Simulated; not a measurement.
Structure search for HfZr2Se4

Level of theory: DFT PBE, scalar-relativistic, plane waves, PAW. All cells share a 420 eV cutoff and Γ-centred k meshes spaced at most about 0.3 Å⁻¹ (about 0.25 or finer for metals, 2π included). No spin polarisation.

Formation energies are uncorrected and refer to the elements' standard structures at the same level.

All energies are static (0 K, no zero-point motion). Larger cells and other orderings weren't all tried, so the list isn't exhaustive. Weakly bound directions are ill-defined at this level, which has no dispersion term (R-3m), and this can change margins and order among such cells. Spin–orbit coupling, which can matter for Hf, is left out. The reference form of Se is held partly by dispersion forces, which this level lacks.

Invented guesses were relaxed alike, and ends that match in structure were merged. ΔE counts from the first row. Coordination counts Se atoms around Hf and Zr (those within 1.25 times the shortest such distance or 1.15 times the sum of covalent radii). The ends were matched against large subsets of the Crystallography Open Database and the Materials Project, so a missing match doesn't prove that a structure is unreported.

| # | reached from | type and space group | atoms | Å³/atom | coordination | ΔE (meV/atom) | gap on mesh (eV) | in databases |
| --- | --- | --- | --- | --- | --- | --- | --- | --- |
| 1 | a cell proposed by chemical analogy | C2/m (No. 12) | 7 | 22.7 | Hf 6, Zr 6 | 0 | 0.00 | no match |
| 2 | Ca2SnS4 type (Cmmm) | Cmmm (No. 65) | 7 | 22.4 | Hf 6, Zr 6 | 40 | 0.00 | no match |
| 3 | a cell proposed by chemical analogy | R-3m (No. 166) | 7 | 23.9 | Hf 6, Zr 6 | 186 | 0.00 | no match |

The lowest: Space group C2/m (No. 12), monoclinic, a = 14.425 Å, b = 3.658 Å, c = 6.755 Å, β = 117.0°. Around Zr lie 6 Se at 2.70–2.94 Å, 2 Zr at 3.27 Å and 1 Hf at 3.29 Å; Hf has 6 Se at 2.66–2.74 Å and 2 Zr at 3.29 Å; Se on its first site is surrounded by 2 Hf at 2.74 Å and 3 Zr at 2.82–2.94 Å; Se on its second site is surrounded by 1 Hf at 2.66 Å and 3 Zr at 2.70–2.71 Å. Its energy over the elements is −1.29 eV/atom. It lies below the elements, which doesn't yet make it stable against other compounds or structures. An observed structure of this formula, if there is one, may be missing.

```cif
data_structure
_symmetry_space_group_name_H-M 'C2/m'
_symmetry_Int_Tables_number 12
_cell_length_a 14.4245
_cell_length_b 3.6582
_cell_length_c 6.7549
_cell_angle_alpha 90.000
_cell_angle_beta 117.045
_cell_angle_gamma 90.000
_cell_volume 317.47
loop_
_atom_site_label
_atom_site_type_symbol
_atom_site_symmetry_multiplicity
_atom_site_Wyckoff_symbol
_atom_site_fract_x
_atom_site_fract_y
_atom_site_fract_z
_atom_site_occupancy
Zr1 Zr 4 i 0.25427 0.00000 0.30360 1
Hf1 Hf 2 a 0.00000 0.00000 0.00000 1
Se1 Se 4 i 0.36676 0.00000 0.03381 1
Se2 Se 4 i 0.10473 0.00000 0.44091 1
```

The second: Space group Cmmm (No. 65), orthorhombic, a = 7.785 Å, b = 10.663 Å, c = 3.784 Å. Zr is surrounded by 6 Se at 2.67–2.72 Å, 4 Zr at 3.78–3.89 Å and 4 Hf at 3.80 Å; Hf is surrounded by 6 Se at 2.74–2.79 Å, 2 Hf at 3.78 Å and 8 Zr at 3.80 Å; Se on a site of symmetry m2m is surrounded by 4 Zr at 2.72 Å and 1 Hf at 2.79 Å; Se on a site of symmetry 2mm has 2 Zr at 2.67 Å and 2 Hf at 2.74 Å. Counting Se atoms around Hf and Zr, the first and the second both have Hf 6, Zr 6. Cells relaxed within their symmetry can be saddle points. Some structure types and database cells were kept out of the candidates from the start, so a known form may be missing.
